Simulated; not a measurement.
Relaxing ytterbium (diamond)

Theory: DFT, PBEsol, plane waves (420 eV) with PAW, scalar-relativistic. (PAW data from PBE, frozen cores regenerated.)

k-point mesh 7×7×7, Fermi-Dirac smearing 0.1 eV, no spin polarisation. Cell and atoms relax.

Starting structure:

```yaml
crystal:
  lattice:
    - [0.0, 3.8197026988, 3.8197026988]
    - [3.8197026988, 0.0, 3.8197026988]
    - [3.8197026988, 3.8197026988, 0.0]
  atoms:
    - { symbol: Yb, position: [0.125, 0.125, 0.125] }
    - { symbol: Yb, position: [0.875, 0.875, 0.875] }
hamiltonian:
  xc: pbesol
  pseudopotentials:
    kind: paw
    paw:
      Yb: "pseudopotentials/Yb.paw"
basis:
  ecutwfc: 420
  fft_grid_basis: typed
kpoints:
  mp_grid: { grid: [7, 7, 7], shift: [0, 0, 0] }
magnetization:
  spin_polarized: false
scf:
  occupations: { method: fermi_dirac, width: 0.1 }
relax:
  max_steps: 60
  f_tol: 0.01
  cell: {}
output:
  write_density: true
  write_potential: true
  elf: true
  volumetric_format: npy
```

**Question.** The pressure at the start is 1.1 GPa. By how much does the volume change?

**Answer.** From 55.73 to 72.45 Å³ per atom, 30.0 %. The final cell has a = 8.338 Å.

**Question.** How much energy does the relaxation gain?

**Answer.** 54.9 meV per atom.

Path of the relaxation (the plane waves are chosen anew near the end, which can shift the energy a little):

```csv
step,E − E(final) (meV/atom),V (Å³/atom),P (GPa),max force (eV/Å)
0,54.87,55.730,1.12,0.000
1,38.80,58.385,0.91,0.000
2,8.36,67.202,0.29,0.000
3,4.81,72.447,-0.01,0.000
4,0.00,72.447,0.00,0.000
```

Run time: the PBEsol relaxation behind this (2 atoms in its input) needed 16 s of wall time on 2 threads of Intel Xeon Platinum 8259CL (Skylake/Cascade Lake). The host was shared with other jobs. The program was a development build.
